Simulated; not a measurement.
**ThP (rocksalt): how the settings move a single-point run**

How sensitive is a single-point run of ThP (rocksalt) to its settings? A reference run comes first, then three runs with altered input.

Method: reference: DFT PBE, scalar-relativistic, plane waves, PAW.

22 further runs of the same task are left out: 22 set aside as unsound or not needed.

## Step 1: The starting structure

It takes space group Fm-3m (No. 225, cubic). The conventional cell has a = 5.827 Å, b = 5.827 Å, c = 5.827 Å, α = 90.00°, β = 90.00°, γ = 90.00°. Th (site symmetry m-3m) is surrounded by 6 P at 2.91 Å. P (site symmetry m-3m) is surrounded by 6 Th at 2.91 Å.

Structure file:

```
Th P
1.0
     0.00000    2.91350    2.91350
     2.91350    0.00000    2.91350
     2.91350    2.91350    0.00000
Th P
1 1
Direct
  0.50000 0.50000 0.50000
  0.00000 0.00000 0.00000
```

## Step 2: Reference

File input.yaml:

```yaml
crystal:
  lattice:
    - [0.0, 2.9135002735, 2.9135002735]
    - [2.9135002735, 0.0, 2.9135002735]
    - [2.9135002735, 2.9135002735, 0.0]
  atoms:
    - { symbol: Th, position: [0.5, 0.5, 0.5] }
    - { symbol: P, position: [0.0, 0.0, 0.0] }
basis:
  ecutwfc: 420
  ecutrho_ratio: 4
kpoints:
  mp_grid: { grid: [8, 8, 8] }
hamiltonian:
  xc: pbe
scf:
  occupations: { method: gaussian, width: 0.05 }
output:
  forces: true
  stress: true
  eigenvalues: true
```

The run is started by

```
$ dft run input.yaml --threads 4 --pin off --max-ram 6144MiB --backend cpu --events-out ev --progress --plain --runs-dir out
```

## Step 3: Variant: preconditioner local_kerker

input.yaml: that of step 2 with these lines changed.

```diff
@@ -17,2 +17,3 @@
   occupations: { method: gaussian, width: 0.05 }
+  mixing: { preconditioner: local_kerker }
 output:
@@ -20,2 +21,5 @@
   stress: true
-  eigenvalues: true
+  write_density: true
+  write_potential: true
+  elf: true
+  volumetric_format: npy
```

## Step 4: Changed: ecutwfc 58.8 Ry, ecutrho_ratio 12, mp_grid.grid [12, 12, 12]

input.yaml: that of step 2 with these lines changed.

```diff
@@ -9,6 +9,6 @@
 basis:
-  ecutwfc: 420
-  ecutrho_ratio: 4
+  ecutwfc: "58.8 Ry"
+  ecutrho_ratio: 12
 kpoints:
-  mp_grid: { grid: [8, 8, 8] }
+  mp_grid: { grid: [12, 12, 12] }
 hamiltonian:
@@ -20,2 +20,5 @@
   stress: true
-  eigenvalues: true
+  write_density: true
+  write_potential: true
+  elf: true
+  volumetric_format: npy
```

## Step 5: Variant: dr2_threshold 1.0e-09

input.yaml: that of step 2 with these lines changed.

```diff
@@ -17,2 +17,3 @@
   occupations: { method: gaussian, width: 0.05 }
+  convergence: { dr2_threshold: 1.0e-09 }
 output:
@@ -20,2 +21,5 @@
   stress: true
-  eigenvalues: true
+  write_density: true
+  write_potential: true
+  elf: true
+  volumetric_format: npy
```

What does the calculation give? Wanted: for each run, ending; energy change; pressure; gap; force.

As calculated:

```csv
run,ending,energy change,pressure (GPa),gap (eV),force (eV/Å),cycles,time
reference,converged,0,1.8,0.00,0.00,6,0.98 s
1: preconditioner local_kerker,converged,0.0 meV/atom,1.8,0.00,0.00,6,1.3 s
"2: ecutwfc 58.8 Ry, ecutrho_ratio 12, mp_grid.grid [12, 12, 12]",converged,-5.6 meV/atom,1.7,0.00,0.00,6,5.7 s
3: dr2_threshold 1.0e-09,converged,0.0 meV/atom,1.8,0.00,0.00,7,1.3 s
```

Times don't compare one to one where runs were asked for different outputs or read a saved state (see the inputs); cycles may leave out searches for a lower state.

Residual by cycle in the longest SCF loop of each run; runs are numbered as in the table. The quantity is the density residual dr2, in eV.

```csv
cycle,reference,run 1,run 2,run 3
1,6.6e-4,6.6e-4,5.8e-4,6.6e-4
2,1.2e-4,2.0e-4,1.8e-4,1.2e-4
3,3.0e-5,4.9e-6,8.0e-6,3.0e-5
4,1.3e-6,5.5e-7,7.5e-7,1.3e-6
5,2.7e-8,1.2e-8,3.6e-8,2.7e-8
6,1.7e-9,6.8e-10,1.4e-9,1.7e-9
7,-,-,-,1.7e-11
```

**Reading.** Of the converged runs whose energies compare with the reference's, «ecutwfc 58.8 Ry, ecutrho_ratio 12, mp_grid.grid [12, 12, 12]» moves the energy most (-5.6 meV/atom). The pressure spans 1.7 to 1.8 GPa over the reference and the converged variants. Of the variants the dearest is «ecutwfc 58.8 Ry, ecutrho_ratio 12, mp_grid.grid [12, 12, 12]» (5.7 s), the cheapest «preconditioner local_kerker» (1.3 s), on a shared host.

Time and hardware: 4 timed runs behind this (inputs of 2 atoms) took 0.98 to 5.7 s of wall time each, on 4 threads of Arm Neoverse N1. For example: PBE single point, 0.98 s. The machines were shared, and the program was a development build.
